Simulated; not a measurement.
**LaGe, relaxed**

Aim: in LaGe, a structure type of another compound, with these elements put in, relax cell and atoms, then read levels, charges and fields where it ends.

Method: DFT, PBE, no spin polarisation, plane waves, PAW.

### Step 1. The structure

It takes space group Cmcm (No. 63, orthorhombic). Conventional cell: a = 4.865 Å, b = 11.495 Å, c = 4.219 Å, α = 90.00°, β = 90.00°, γ = 90.00°. La (site symmetry m2m) has 7 Ge at 3.31 to 3.41 Å and 2 La at 3.81 Å as nearest neighbours. Ge (site symmetry m2m) has 2 Ge at 2.65 Å as nearest neighbours.

Coordinates:

```cif
data_structure
_symmetry_space_group_name_H-M 'P 1'
_symmetry_Int_Tables_number 1
_cell_length_a 4.8652
_cell_length_b 6.2411
_cell_length_c 4.2186
_cell_angle_alpha 90.000
_cell_angle_beta 90.000
_cell_angle_gamma 67.060
_cell_volume 117.96
loop_
_atom_site_label
_atom_site_type_symbol
_atom_site_fract_x
_atom_site_fract_y
_atom_site_fract_z
_atom_site_occupancy
La1 La 0.13800 0.72400 0.75000 1
La2 La 0.86200 0.27600 0.25000 1
Ge1 Ge 0.43000 0.14000 0.75000 1
Ge2 Ge 0.57000 0.86000 0.25000 1
```

It starts from an earlier solution of the starting cell (checkpoint.read).

### Step 2. The walk to rest

File input.yaml:

```yaml
crystal:
  lattice:
    - [4.865162, 0.0, 0.0]
    - [2.432581, -5.74753, 0.0]
    - [0.0, 0.0, -4.218565]
  atoms:
    - { symbol: La, position: [0.138, 0.724, 0.75] }
    - { symbol: La, position: [0.862, 0.276, 0.25] }
    - { symbol: Ge, position: [0.43, 0.14, 0.75] }
    - { symbol: Ge, position: [0.57, 0.86, 0.25] }
  symmetry: { tolerance: 0.0003 }
kpoints:
  mp_grid: { grid: [6, 6, 7], shift: [0, 0, 0] }
magnetization:
  spin_polarized: false
scf:
  occupations: { method: fermi_dirac, width: 0.0321 }
  lower_state_search: "off"
hamiltonian:
  pseudopotentials: { kind: paw }
  xc: pbe
basis:
  ecutwfc: 420
  fft_grid_basis: typed
relax:
  max_steps: 60
  cell: { p_target: 0.0 }
  f_tol: 0.03
output:
  forces: true
  stress: true
  eigenvalues: true
  bader: true
  populations: true
  elf: true
  write_potential: true
  volumetric_format: npy
  dos:
    e_range: [-12, 8]
    de: 0.05
    projected: { site_lists: { Ge: [Ge], La: [La] } }
  write_density: true
checkpoint:
  read: saved_state
```

The run is started by

```bash
$ dft run input.yaml --threads 2 --pin off --max-ram 3584MiB --backend cpu --events-out ev --progress --plain --runs-dir out
```

Q: Predict the outcome of this session. Wanted: moves; energy gained; largest move; cell; volume; pressure at the end; character; Bader charges.

As calculated:

| quantity | value |
| --- | --- |
| moves | 3 |
| energy gained | 55.0 meV/atom |
| largest move | 0.09 Å (Ge) |
| space group (0.01 Å), before / after | Cmcm / Cmcm |
| cell | a = 4.628 Å, b = 6.123 Å, c = 4.150 Å, α = 90.00°, β = 90.00°, γ = 67.80° |
| volume | 27.21 Å³/atom (-7.7 %) |
| pressure at the end | 0.00 GPa |
| formation energy (elements from separate runs) | -0.83 eV/atom |
| character | metal |
| density of states, mean within 0.25 eV of the Fermi level | 3.9 per eV per cell |
| Bader charges | La +1.16, Ge -1.16 e |

The volume shrank by 7.7 %, and the largest move of an atom is 0.09 Å apart from the change of the cell; the energy fell by 55.0 meV per atom. The run held to 8 symmetry operations, so a lower structure without them is not ruled out. It is a metal; within 0.25 eV of the Fermi level the density of states averages 3.9 per eV per cell, mostly La d (67 %) and Ge p (18 %). Set against separate runs on the elements (La dhcp, Ge diamond), it forms at -0.83 eV per atom, which says nothing yet of rival compounds. By Bader's partition La gives up most (+1.16 e) and Ge takes most (-1.16 e).

Run time: the run behind this (4 atoms in its input) needed 58 s (wall time) on 2 threads of Arm Neoverse V1. The host was shared, and the program was a development build.
